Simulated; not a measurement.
## Stability checks on a candidate for EuCl2

It was reached by relaxing an invented guess, and it needn't be the stable form of this composition.

Level of theory: DFT PBE, scalar-relativistic, plane waves, PAW. The final run on the 3-atom cell used 420 eV, a Γ-centred 8×8×8 mesh, 0.02 eV smearing and collinear spin.

Space group Fm-3m (No. 225). a = 6.991 Å, b = 6.991 Å, c = 6.991 Å, α = 90.00°, β = 90.00°, γ = 90.00°
| atom | site | symmetry | x | y | z |
| --- | --- | --- | --- | --- | --- |
| Eu | 4b | m-3m | 0.5000 | 0.0000 | 0.0000 |
| Cl | 8c | -43m | 0.2500 | 0.7500 | 0.7500 |

Formation energies are uncorrected and refer to the elements' standard structures at the same level (Cl₂ as a molecule).

Question: These tests were run: energy against the elements; phonons on a 2×2×2 q mesh; elastic tensor. What do they show?

Answer:

```tsv
test	result
energy against the elements	−2.426 eV/atom
phonons on a 2×2×2 q mesh	no imaginary mode on the mesh
elastic tensor	least eigenvalue 8 GPa
```

It fails none of these tests. Whether a mixture of other phases lies lower isn't tested here.

The 4f shell of Eu is treated without a Hubbard U, which places its levels poorly. Another magnetic order may lie lower. The run for the phonons used an 8×8×8 k mesh. The run for the elastic tensor used an 8×8×8 k mesh. The cell carries site moments Eu 6.9 μB.

Wall times, where recorded: PBE single point (3 atoms), 4.1 s; PBE cell relaxation (2 runs, 3 atoms), 6.8 to 21 s each; PBE elastic-constant run (3 atoms), 2.9 min; PBE phonon run, 11 min. They ran on one thread of Arm Neoverse V1. Each time covers all that its run computed. The hosts were shared, so the times are rough. The program was a development build.
